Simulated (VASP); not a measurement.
Runs of VASP 6.6.1 on Sc (an interface model). The cell holds a interface, 12 atoms: a = 3.319 Å, b = 3.319 Å, c = 31.273 Å, α = 90.00°, β = 90.00°, γ = 120.00°. The cell was built by a generator and needn't be a form met in nature.

```csv
task,level,cell,k mesh,mesh quality,gap on the mesh (eV),pressure (GPa),largest force (eV/Å)
single point,PBE+D3(BJ),"R-3m, 24.85 Å³/atom",16 × 16 × 3,not flagged,none,-3.0,0.01
single point,PBE,"R-3m, 24.85 Å³/atom",16 × 16 × 3,not flagged,none,-0.5,0.01
single point,PBE,"R-3m, 24.85 Å³/atom",23 × 23 × 4,not flagged,none,-0.5,0.01
relaxation of cell and atoms,PBE,relaxed,16 × 16 × 3,not flagged,none,-0.5,0.01
single point,PBE,"R-3m, 24.85 Å³/atom",5 × 5 × 1,coarse,none,-0.3,(a)
```

Alike in all rows: potentials or basis VASP PAW PBE potentials, release 64 (Sc_sv); no spin polarisation; cutoff (eV) 520; smearing methfessel-paxton 0.1 eV.

Problem. Estimate the missing entries.

Solution. (a) 0.02.

Caveats: some runs use coarse meshes.

A gap of «none» marks a metal or a gap under the smearing width.

Wall-clock times with 12 atoms in the input: PBE+D3(BJ) single point, 8.4 min; PBE single point (3 runs), 56 s to 22 min each; PBE cell relaxation, 31 min. They ran on 4 MPI ranks of Intel Xeon 6975P-C (Granite Rapids). Launch command: `mpirun -np 4 vasp_std > vasp.out`. This isn't a like-for-like benchmark. The hosts were shared with other jobs.
